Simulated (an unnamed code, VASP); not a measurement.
# Fe in VASP and in the unnamed code

The input INCAR:

```
PREC = Accurate
ENCUT = 520
EDIFF = 1E-6
ISMEAR = -1
SIGMA = 0.1
LREAL = False
LASPH = True
NELM = 60
ALGO = Normal
ISIF = 2
LWAVE = False
LCHARG = True
GGA = B5
ALDAX = 1.0
AGGAX = 1.0
AGGAC = 1.0
ALDAC = 0.0
LELF = True
LVHAR = True
NBANDS = 15
```

Contents of KPOINTS:

```
regular mesh
0
Gamma
  12 12 12
```

POSCAR

```
Fe
1.0
    0.0000000000      2.4717227966      2.4717227966
    2.4717227966      0.0000000000      2.4717227966
    2.4717227966      2.4717227966      0.0000000000
Fe
2
Direct
    0.1250000000      0.1250000000      0.1250000000
    0.8750000000      0.8750000000      0.8750000000
```

Input for the unnamed code:

```yaml
crystal:
  lattice:
    - [0.0, 2.4717227966, 2.4717227966]
    - [2.4717227966, 0.0, 2.4717227966]
    - [2.4717227966, 2.4717227966, 0.0]
  atoms:
    - { symbol: Fe, position: [0.125, 0.125, 0.125] }
    - { symbol: Fe, position: [0.875, 0.875, 0.875] }
hamiltonian:
  xc: blyp
  pseudopotentials:
    kind: paw
    paw:
      Fe: "pseudopotentials/Fe.paw"
basis:
  ecutwfc: 420
  fft_grid_basis: typed
kpoints:
  mp_grid: { grid: [12, 12, 12], shift: [0, 0, 0] }
magnetization:
  spin_polarized: false
scf:
  occupations: { method: fermi_dirac, width: 0.1 }
  lower_state_search: "off"
output:
  stress: true
  write_density: true
  write_potential: true
  elf: true
  volumetric_format: npy
```

Alike in both runs: task single point; functional BLYP; k mesh 12 × 12 × 12; occupations fermi-dirac, width 0.1 eV; no spin polarisation.

|  | VASP | unnamed code |
| --- | --- | --- |
| version | VASP 6.6.1 | unnamed code |
| potentials or method | VASP PAW PBE potentials, release 64 (Fe) | plane waves (420 eV) with PAW, scalar-relativistic |
| plane-wave cutoff (eV) | 520 | 420 |
| valence electrons in the cell | 16 | 32 |

|  | VASP | unnamed code | unnamed code less VASP |
| --- | --- | --- | --- |
| pressure (GPa) | -0.8 | 0.0 | +0.81 |

The two sets of potentials don't hold the same shells in valence.

Caveats: the PAW data sets were made with another functional, which shifts forces and pressure a little (VASP); the run has no spin polarisation. Spin polarisation is off, so any magnetic state and its effect on volume and gap are missing.

Time and hardware:

- unnamed code: 2 s of wall time on 2 threads of an Intel Xeon Platinum 8259CL (Skylake/Cascade Lake).

Each run was timed once on a host shared with other jobs, which can slow it. A time includes anything else that the run computed. The unnamed code was a development build. These times show the scale of the cost.
